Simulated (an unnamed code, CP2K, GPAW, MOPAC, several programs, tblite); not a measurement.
## Many methods on one cell: BaMg2P2 (CaAl2Si2 type)

BaMg2P2, CaAl2Si2 type, relaxed with r2SCAN in the unnamed code, was computed with several methods. It is trigonal, P-3m1 (No. 164); conventional cell a = 4.368 Å, c = 7.606 Å, 25.13 Å³ an atom. Ba is surrounded by 6 P at 3.29 Å; Mg is surrounded by 4 P at 2.62–2.63 Å; P is surrounded by 4 Mg at 2.62–2.63 Å and 3 Ba at 3.29 Å. No spin polarisation. The prototype was imposed, so other structures may be more stable.

```
Ba Mg P
1.0
     4.36785    0.00000    0.00000
    -2.18393    3.78267    0.00000
     0.00000    0.00000    7.60617
Ba Mg P
1 2 2
Direct
  0.00000 0.00000 0.00000
  0.33333 0.66667 0.62241
  0.66667 0.33333 0.37759
  0.33333 0.66667 0.27744
  0.66667 0.33333 0.72256
```

Gaps and times are for a single point on this cell; volume and bulk modulus come from each method's own relaxation or energy curve at fixed shape, which is too stiff where a cell has free coordinates or axes. Times are rough, from shared hosts (Arm Neoverse V2), and each method has its own mesh and cell size. A double dagger marks a value from a curve with shape and coordinates held. PM7 (MOPAC) and PM6 (MOPAC): levels, charges or heat of formation failed a check of plausibility, so no values are given. PM6 (MOPAC), PM7 (MOPAC), GFN2-xTB (tblite) treat a cluster of cells at its zone centre, which samples few k points: where these miss a band edge, the gap comes out too large for that reason alone. Gaps from k meshes are read at a limited set of points (mesh, symmetry points, PBE's band edges), so each method's own least gap may be somewhat smaller. xTB and the PM methods were fitted mostly to molecules, and can miss a solid's gap by electronvolts. Minimal bases can be far off for gaps. GLLB-SC's gap includes the derivative discontinuity. d marks a direct gap, i an indirect one (no mark: not told apart), a dash a value that wasn't computed or didn't pass its checks.

```
                          method              kind  gap (eV)  own volume (Å³/atom)  bulk modulus (GPa)  atoms computed  processor time
light PBE (260 eV, its own mesh)  light plane-wave    1.18 i                     –                   –               5             2 s
                     PM7 (MOPAC)    semi-empirical         –                     –                   –              90               –
                             PBE         semilocal    1.17 i                 25.28                 52‡               5            17 s
                  PBE/SZV (CP2K)       small basis    0.75 d                     –                   –               5               –
               GFN2-xTB (tblite)     tight binding      0.74                     –                   –              90               –
                 PBE/DZVP (CP2K)       small basis    1.41 i                     –                   –               5               –
                          r2SCAN         semilocal    1.49 i                 25.13                 56‡               5            37 s
                  GLLB-SC (GPAW)   model potential      2.47                     –                   –               5               –
                     PM6 (MOPAC)    semi-empirical         –                     –                   –              90               –
```

Against r2SCAN (1.49 eV) the nearest gap at the points sampled is that of PBE/DZVP (CP2K) (-0.08 eV) and the farthest that of GLLB-SC (GPAW) (+0.98 eV). r2SCAN is only a yardstick of convenience: semilocal gaps usually lie below measured ones, which GLLB-SC and hybrids aim to mend.

Runs without a result: GFN1-xTB (tblite) (single point).

Spin-orbit coupling is left out.
